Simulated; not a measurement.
**CaTa2: rattling a relaxed structure**

Level of theory: DFT PBE, scalar-relativistic, plane waves, PAW. Cutoff 420 eV; k points 12×12×16 on the computed 3-atom cell (Γ-centred); Gaussian smearing, width 0.10 eV; no spin polarisation.

The cell below (3 atoms, P6/mmm (No. 191)) is relaxed within its symmetry. It is a trial structure, and others of CaTa2 can lie lower.

```yaml
crystal:
  lattice:
    - [4.96139, 0.00000, 0.00000]
    - [-2.48069, 4.29669, 0.00000]
    - [0.00000, 0.00000, 3.02289]
  atoms:
    - { symbol: Ca, position: [0.00000, 0.00000, 0.00000] }
    - { symbol: Ta, position: [0.33333, 0.66667, 0.50000] }
    - { symbol: Ta, position: [0.66667, 0.33333, 0.50000] }
```

For the test a repeat of it with 6 atoms was strained at random by about 1.5 %, the atoms were moved at random (σ = 0.10 Å), and all was relaxed without symmetry on a coarse k mesh with 0.1 eV smearing.

For metals, differences of a few meV/atom aren't resolved. Spin–orbit coupling is left out.

Question: What happens?

Answer: It returns to P6/mmm (No. 191), within 1 meV/atom of the start's energy. So it is a local minimum, stable against the distortions that fit this cell and this draw; softer or longer ones aren't excluded.

Cost: 3 runs of about 2.4 core-minutes in all, on Intel Xeon 6975P-C (Granite Rapids) (shared hosts).